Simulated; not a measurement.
The elements of this relaxed trial crystal are hidden behind letters.

```
lattice vectors (Å)
  -2.0703    2.0703    9.0055
   2.0703   -2.0703    9.0055
   2.0703    2.0703   -9.0055
fractional positions
X 0.8401 0.8401 0.0000
X 0.1599 0.1599 0.0000
Z 0.5000 0.5000 0.0000
Q 0.4310 0.9310 0.5000
Q 0.0690 0.5690 0.5000
Q 0.7500 0.2500 0.5000
```

All numbers below come from DFT PBE, scalar-relativistic, plane waves, PAW. The final run on the 6-atom cell used 420 eV, a Γ-centred 12×12×12 mesh, 0.10 eV smearing and no spin polarisation.

| Property | Result |
| --- | --- |
| Space group | I-4m2 (No. 119) |
| Conventional cell | a = 4.141 Å, c = 18.011 Å |
| Volume per atom | 25.73 Å³ |
| Density | 5.54 g/cm³ |
| Formation energy | +0.14 eV/atom |
| Gap on the 12×12×12 mesh of the 6-atom cell | 0 eV (the bands meet within 0.015 eV) |

Energies are uncorrected and count from the elements' standard states at the same level.

Task: X is a p-block element of period 4, Z is a p-block element of period 2 and Q is a p-block element of period 5. Which elements are they?

Result: X = Ga, Z = B, Q = Sb, so the formula is Ga2BSb3. Density times volume gives a mean mass of 5.54 × 25.73/1.6605 = 85.8 u per atom, and this set has 85.9 u. Around Ga lie 4 Sb at 2.63–2.64 Å; B has 4 Sb at 2.41 Å; around Sb on a site of symmetry 2mm lie 2 B at 2.41 Å and 2 Ga at 2.64 Å; 1 more site not described. Other sets within the hints have nearly the same mass, so mass alone doesn't settle it; this one was computed.

Spin–orbit coupling, which can matter for Sb, is left out. The zero gap may come from the functional, which often closes small gaps, or the cell may be a true semimetal. Symmetry constrained the relaxation, so the result can be a saddle point.

Wall times with 6 atoms in the input, where recorded: PBE single point, 15 s; PBE cell relaxation (2 runs), 91 s to 6.7 min each. They ran on one thread of Intel Xeon Platinum 8259CL (Skylake/Cascade Lake). Launch command: `dft run input.yaml --threads 1 --pin off --max-ram 2560MiB --backend cpu --events-out ev --progress --plain --runs-dir out`. The times give a sense of scale, and aren't a controlled comparison. The hosts were shared, so the times are rough. The program was a development build.
